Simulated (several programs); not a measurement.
## Many methods on one cell: CsH (CsCl type)

CsH (CsCl type), relaxed with r2SCAN in the unnamed code, was computed with several methods. Space group Pm-3m (No. 221), cubic; conventional cell a = 3.813 Å, 27.72 Å³ an atom. Around Cs lie 8 H at 3.30 Å; around H lie 8 Cs at 3.30 Å. Computed, not measured; no magnetism was allowed, and whether the structure is a known phase isn't checked.

```
CELL_PARAMETERS angstrom
3.81309 0.00000 0.00000
0.00000 3.81309 0.00000
0.00000 0.00000 3.81309
ATOMIC_POSITIONS crystal
Cs 0.00000 0.00000 0.00000
H 0.50000 0.50000 0.50000
```

Gaps and times are for a single point on this cell; volume and bulk modulus come from each method's own relaxation or energy curve at fixed shape. Times are rough, from shared hosts (Arm Neoverse V2; Intel Xeon Processor @ 2.50GHz). Each method has its own mesh and cell size. A dagger marks a closed or tiny gap in a crystal that DFT finds insulating: a failure of the method or a wrong SCF state. A star marks a curve whose lowest point is an end point. PM6 (MOPAC), PM7 (MOPAC), GFN1-xTB (tblite), GFN2-xTB (tblite) treat a cluster of cells at its zone centre, which samples few k points: where these miss a band edge, the gap comes out too large for that reason alone. Gaps from k meshes are read at a limited set of points (mesh, symmetry points, PBE's band edges), so each method's own least gap may be somewhat smaller. xTB and the PM methods were fitted mostly to molecules, and can miss a solid's gap by electronvolts. Minimal bases can be far off for gaps. PBE/DZVP lies far from plane-wave PBE here, an effect of basis or sampling. Times of the plane-wave ladder aren't listed, since it ran on unlike processors and cards. G0W0 is at finite bands, cutoff and mesh. d marks a direct gap, i an indirect one (no mark: not told apart), a dash a value that wasn't computed or didn't pass its checks.

| method | kind | gap (eV) | own volume (Å³/atom) | bulk modulus (GPa) | atoms computed | processor time |
| --- | --- | --- | --- | --- | --- | --- |
| PBEsol | semilocal | – | 25.83 | – | 2 | – |
| light PBE (260 eV and a coarse mesh) | light plane-wave | 2.68 i | 28.68 | 12 | 2 | 0.5 s |
| PM7 (MOPAC) | semi-empirical | 6.85 | – | – | cluster | – |
| PM6 (MOPAC) | semi-empirical | 5.38 | – | – | cluster | – |
| PBE | semilocal | 2.68 i | 28.61 | 12 | 2 | – |
| GFN1-xTB (tblite) | tight binding | 6.43 | – | – | cluster | – |
| GFN2-xTB (tblite) | tight binding | 3.28 | – | – | cluster | – |
| LDA | semilocal | 2.31 i | 24.11 | – | 2 | – |
| r2SCAN | semilocal | 3.18 d | 27.72 | 14 | 2 | – |
| PBE/SZV (CP2K) | small basis | overlap 0.09† | – | – | 2 | – |
| PBE+SOC | semilocal | 2.69 i | – | – | 2 | – |
| PBE/DZVP (CP2K) | small basis | 0.57 i | 24.69* | 24* | 2 | – |
| G0W0@LDA (140 eV screening cutoff) | many-body | 4.32 | – | – | 2 | – |
| LC-ωPBE | hybrid | 8.54 i | – | – | 2 | – |
| PBE/single zeta (GPAW) | small basis | 2.46 i | – | – | 2 | – |
| PBE0 | hybrid | 4.31 i | – | – | 2 | – |
| HSE06 | hybrid | 3.62 i | 28.15 | – | 2 | – |
| G0W0@HSE06 (140 eV screening cutoff) | many-body | 5.01 | – | – | 2 | – |
| DDH-PBE0 | hybrid | 4.48 i | – | – | 2 | – |
| r2SCANh | hybrid | 3.75 d | – | – | 2 | – |
| G0W0@r2SCAN (210 eV screening cutoff) | many-body | 4.79 | – | – | 2 | – |
| G0W0@PBE (220 eV screening cutoff) | many-body | 4.44 | – | – | 2 | – |
| HSE06+SOC | hybrid | 3.62 i | – | – | 2 | – |

Against HSE06 (3.62 eV) and with closed or daggered gaps left aside, the nearest gap at the points sampled is that of HSE06+SOC (0.00 eV) and the farthest that of LC-ωPBE (+4.92 eV). HSE06 is only a yardstick of convenience, and nearness to it can be luck.

Volumes against r2SCAN's: PBEsol -6.8 %, light PBE (260 eV and a coarse mesh) +3.5 %, PBE +3.2 %, LDA -13.0 %, HSE06 +1.6 %.

Runs without a result: GLLB-SC (GPAW) (single point).

Only the rows marked +SOC include spin-orbit coupling.
